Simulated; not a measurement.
(10−10) slabs of wurtzite GaAs: levels below vacuum by thickness and ending

Calculated with an electronic-structure code (density functional theory, PAW, plane waves); no spin–orbit coupling unless a column names it. Both faces alike, 1×1 cell, over 10 Å of vacuum, atoms relaxed with PBEsol at the bulk lattice; levels by HSE06 on a 3×4×1 mesh. Either level can be a surface state, most often on bare faces.

```
ending  thickness as cut (Å)  top filled level below vacuum (eV)  lowest empty level below vacuum (eV)  gap (eV)  PBEsol gap (eV)
  bare                  11.5                                5.26                                  3.60      1.66             0.84
  bare                  18.4                                5.24                                  3.68      1.56             0.69
  bare                  25.3                                5.22                                  3.71      1.51             0.61
```

Timing: 10 timed runs behind this (inputs of 4 to 32 atoms) took 2.5 s to 2.3 min of wall time each (median 18 s), on one NVIDIA GB200 or GB300 GPU, with 8 threads of Arm Neoverse V2. The hosts were shared, so the times are rough. The program was a development build.
